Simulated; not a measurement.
Computed with DFT PBE, scalar-relativistic, plane waves, PAW. All cells share a 420 eV cutoff and Γ-centred k meshes spaced at most about 0.3 Å⁻¹ (about 0.25 or finer for metals, 2π included). No spin polarisation.

All energies are static (0 K, no zero-point motion).

Task: Which of these relaxed structures of Ti₂W₃ is the lowest in energy?
A. Space group R-3m (No. 166), trigonal, a = 4.499 Å, c = 13.798 Å. Around Ti lie 5 W at 2.73–2.80 Å, 3 Ti at 2.79 Å and 6 W at 3.16–3.18 Å; W on a site of symmetry 3m is surrounded by 4 W at 2.68–2.77 Å, 4 Ti at 2.73–2.76 Å, 3 Ti at 3.18 Å and 3 W at 3.23 Å; W on a site of symmetry -3m has 6 W at 2.77 Å, 2 Ti at 2.80 Å and 6 Ti at 3.16 Å.
B. Space group P6_3/mmc (No. 194), hexagonal, a = 2.799 Å, c = 24.451 Å. Around Ti lie 6 Ti at 2.80 Å and 6 W at 2.93 Å; around W on a site of symmetry -6m2 lie 6 W at 2.80 Å and 6 Ti at 2.93 Å; around W on a site of symmetry 3m lie 9 W at 2.80–2.94 Å and 3 Ti at 2.93 Å.
C. Space group Fmmm (No. 69), orthorhombic, a = 3.173 Å, b = 4.549 Å, c = 22.800 Å. Ti is surrounded by 2 W at 2.74 Å, 4 Ti at 2.77 Å, 2 Ti at 2.95 Å, 2 Ti at 3.17 Å, 2 W at 3.18 Å and 2 Ti at 3.37 Å; W on a site of symmetry mmm is surrounded by 8 W at 2.73–2.77 Å and 6 W at 3.17–3.18 Å; around W on a site of symmetry mm2 lie 6 W at 2.73–2.77 Å, 2 Ti at 2.74 Å, 4 W at 3.17–3.18 Å and 2 Ti at 3.18 Å.

Result: A. The next of these, C, lies 67 meV/atom higher. Counting all near atoms (those within 1.25 times the shortest distance at each site; a plus sign parts nearer from farther groups): A has Ti 8+6, W 8+6; C has Ti 14, W 8+6; B has Ti 12, W 12. All come from invented guesses. Shaken at random and relaxed again, C came back.

These runs have no spin–orbit coupling, which can matter for W. Cells without such a test can be saddle points. Some candidate types were left out of the draw beforehand, so a known form may be missing.
